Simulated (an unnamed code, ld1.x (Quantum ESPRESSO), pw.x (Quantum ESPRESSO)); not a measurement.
# lithium (Li): does the ultrasoft potential hold in the solid?

```json
{
  "Element": "Li (Z = 3)",
  "Generator": "ld1.x (Quantum ESPRESSO) 7.5",
  "Type": "ultrasoft",
  "Functional": "LDA (PW92)",
  "Relativity": "scalar-relativistic",
  "Frozen core": "none",
  "Valence charge": "3",
  "Reference configuration": "1s2 2s1 2p0",
  "Partial waves": "1s (bound): rcut 1.00, rcutus 1.20 bohr; 2s (bound): rcut 1.00, rcutus 1.20 bohr; 2p (bound, empty): rcut 3.82, rcutus 4.70 bohr; 2p channel at 0.65 Ry: rcut 3.82, rcutus 4.70 bohr",
  "Local potential": "all-electron potential smoothed inside 3.96 bohr (lloc = -1)",
  "Core correction": "none",
  "Augmentation charge": "PSQ, inside the norm-conserving radii"
}
```

Atomic tests: cutoffs needed: 50 Ry and 70 Ry (the cutoffs (Ry, on a coarse ladder) from which the occupation-weighted sum of valence levels, in a spherical-Bessel basis at the reference potential, stays within 10 and 1 mRy of its value at 400 Ry); ghost test: no extra level below or beside the all-electron valence levels (s, p, d, f tested) (spherical-Bessel basis up to 400 Ry, 20 bohr box); configuration tests: 6 of 6 tests not solved or not reliable.

Crystal test: fcc Li in pw.x 7.5, no spin, 13³ k-points, Fermi–Dirac smearing 0.01 Ry, cutoffs 85/680 Ry. The reference is all-electron LAPW (unnamed code) with the same functional, mesh and smearing; V0 and B0 come from Birch–Murnaghan fits to the pressures at five volumes. Errors are pseudo minus all-electron; Δ is the rms difference of the E(V) curves that follow from these fits, minima aligned, over ±6 % about the mean V0. Mesh and smearing are coarse, so the numbers serve the comparison and aren't converged zero-temperature values; the lattice is a test structure that the element need not adopt.

```csv
V (Å³/atom),P all-electron (GPa),P pseudo (GPa)
18.111,0.78,10.00
18.587,0.35,8.50
19.064,-0.04,7.17
19.541,-0.39,5.98
20.017,-0.70,4.93
```

All-electron: a0 = 4.237 Å (V0 = 19.01 Å³/atom), B0 = 14.9 GPa.

Pseudopotential: mean pressure error (GPa): +7.32. The pressure does not cross zero within the volumes sampled, so no fit is given. The largest radius (4.70 bohr) exceeds half the bond length (2.83 bohr), so the spheres overlap, which is one possible source of error among others. This is a poor potential for the solid. Atomic configuration tests: 6 of 6 tests not solved or not reliable.

Question: At the middle volume, how do free energy and pressure move when the wave cutoff is lowered (ecutrho held at 680 Ry)?

Answer:

```csv
cutoff (Ry),shift of F (meV/atom),shift of P (GPa)
38,+347.1,-6.58
51,+69.6,-2.42
68,+3.5,-0.28
```

The run at the middle volume (84 k-points, 5 iterations) took about 13 s on one core of a shared host (Neoverse-V1, 32 threads, 247 GiB, load 24).
